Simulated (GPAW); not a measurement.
**CoP in GPAW: convergence with k mesh**

Input of the first run (k mesh 2 × 2 × 2); the others differ in this setting and in those tied to it:

File run.py:

```python
from ase.dft.bandgap import bandgap
from ase.io import read, write
from ase.units import GPa
from gpaw import GPAW, PW

atoms = read('CoP.xyz')
atoms.set_initial_magnetic_moments([2.0, 0.0])

calc = GPAW(mode=PW(600),
            xc='PBE',
            kpts={'size': (2, 2, 2), 'gamma': True},
            occupations={'name': 'fermi-dirac', 'width': 0.05},
            nbands=17,
            convergence={'density': 1e-05, 'energy': 1e-05},
            maxiter=100,
            txt='gpaw.txt')
atoms.calc = calc
energy = atoms.get_potential_energy()
forces = atoms.get_forces()
stress = atoms.get_stress()
calc.write('gs.gpw')
write('result.traj', atoms)
print(f'Energy: {energy:.6f} eV')
print('Forces (eV/A):')
print(forces.round(4))
print('Stress (GPa):', (stress / GPa).round(3))
print('Moments:', calc.get_magnetic_moments().round(3))
print('Fermi level:', round(calc.get_fermi_level(), 4), 'eV')
print(f'Gap: {bandgap(calc)[0]:.4f} eV, direct: {bandgap(calc, direct=True)[0]:.4f} eV')
```

CoP.xyz

```xyz
2
Lattice="2.7391100000 0.0000000000 0.0000000000 0.0000000000 2.7391100000 0.0000000000 0.0000000000 0.0000000000 2.9604200000" Properties=species:S:1:pos:R:3 pbc="T T T"
Co     0.0000000000      0.0000000000      0.0000000000
P      1.3695550000      1.3695550000      1.4802100000
```

Potentials or basis: GPAW PAW data sets (gpaw-data 1.2.1), pw.

The run is started by

```console
$ OMP_NUM_THREADS=1 python run.py
```

The cell was built by a generator and needn't be a form met in nature.

Hardware: 1 thread of Arm Neoverse V2, on a shared host.

**Question.** The values tried are 2 × 2 × 2, 3 × 3 × 3, 4 × 4 × 4, 5 × 5 × 5, 6 × 6 × 6, 7 × 7 × 7, 9 × 9 × 8, 11 × 11 × 10, 13 × 13 × 12, loosest first. From which on does the energy stay within 1 meV/atom of the tightest run that finished?

**Answer.** From 9 × 9 × 8 on.

| k mesh | energy less the tightest run, at zero smearing (meV/atom) | pressure (GPa) | largest site moment (μB) | gap on the mesh (eV) | SCF cycles | CPU time (s) | peak memory (GiB) |
| --- | --- | --- | --- | --- | --- | --- | --- |
| 2 × 2 × 2 | 229.64 | 12.24 | 0.69 | 0.000 | 22 | 7.2 | 0.13 |
| 3 × 3 × 3 | -233.50 | -0.75 | 0.00 | 0.782 | 16 | 5.5 | 0.13 |
| 4 × 4 × 4 | -0.35 | 2.11 | 0.33 | 0.000 | 15 | 11 | 0.14 |
| 5 × 5 × 5 | -27.02 | -1.17 | 0.28 | 0.000 | 15 | 11 | 0.14 |
| 6 × 6 × 6 | 0.75 | 1.91 | 0.61 | 0.000 | 15 | 20 | 0.15 |
| 7 × 7 × 7 | -2.52 | -0.62 | 0.39 | 0.000 | 16 | 22 | 0.15 |
| 9 × 9 × 8 | 0.63 | 0.61 | 0.44 | 0.000 | 15 | 38 | 0.17 |
| 11 × 11 × 10 | 0.28 | 0.61 | 0.45 | 0.000 | 15 | 60 | 0.2 |
| 13 × 13 × 12 | 0.00 | 0.67 | 0.45 | 0.000 | 15 | 91 | 0.25 |

Against the tightest run, the pressure stays within 0.1 GPa from 9 × 9 × 8 on; the largest site moment stays within 0.02 μB from 9 × 9 × 8 on; the gap on the mesh stays within 0.01 eV from 4 × 4 × 4 on. Meshes of other sizes hit other points, so gaps and Fermi surfaces needn't settle smoothly. The tightest run that finished is the yardstick and may itself not be fully converged.

Caveat, for the tightest run too: a cell with one magnetic atom can't hold antiferromagnetic order, which such compounds often take.
